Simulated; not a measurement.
Single point with PBE, no spin polarisation. Cutoff 420 eV, PAW datasets, 5×5×5 Γ-centred k mesh, fermi-dirac filling (width 0.1 eV).

Computed maps in the lattice plane spanned by b (left to right, 6.04 Å, 18 points from zero) and c (bottom to top, 5.99 Å, 18 points from zero), 102° apart, at height 0.661 along a. The fields are smooth PAW ones with compensation charges, not the true ones near nuclei.

Valence density. Digits on a logarithmic scale: 0 up to 0.03 e/Å³, each further digit a factor of 1.6, 9 from 1.3 e/Å³ up:
```
566665445899997534
445543334689875323
344443223566653222
455543223344432223
566654323344433224
678764334556553334
788764345677764345
677654346799765445
666543456899865445
554433456898754344
444444456777653333
345555445565543333
456777544445444333
578998654455665433
689999754568987544
799999755699998645
699998655899999645
678976546899998644
```

ELF. Ten even steps from '0' (0.00) to '9' (0.80):
```
788876323531245324
455543113455554212
233332112344432101
334443111222221011
445544211234432113
455554224688874223
455543237999985223
455542258999985223
444431268999984223
333211258999972122
222221137999841111
124665224787521111
268998622333221111
699889851123333112
897349962245554314
995149962452135325
996579843530015425
899998633520015425
```

Q: The cell is BiPbSe2. Which atoms lie within 0.2 Å of this plane, and where (fractions of b and c)?

A: Se at (0.17, 0.12), Pb at (0.64, 0.02). The whole cell:
```xyz
8
Lattice="3.8507 4.6594 0.0000 3.8507 -4.6594 0.0000 -1.8760 0.0000 -5.6858" Properties=species:S:1:pos:R:3 pbc="T T T"
Se    6.5343    0.0000   -2.6269
Se    3.3580    0.0000   -2.6837
Se    2.9788   -2.2738   -0.7050
Se    2.9788    2.2738   -0.7050
Pb    0.9242    0.0000    0.0000
Pb    4.8953    0.0000   -0.1251
Bi    1.0760    2.0874   -3.2978
Bi    1.0760   -2.0874   -3.2978
```

Origin: a known structure type with other elements, at an estimated volume, so it need not be a known compound. Caveats: many states at the Fermi level without spin polarisation, so a magnetic state may lie lower; atoms or cell far from equilibrium.

The run behind this (8 atoms in its input) took 2.6 min (wall time) on one thread (processor not recorded). The program was a development build.
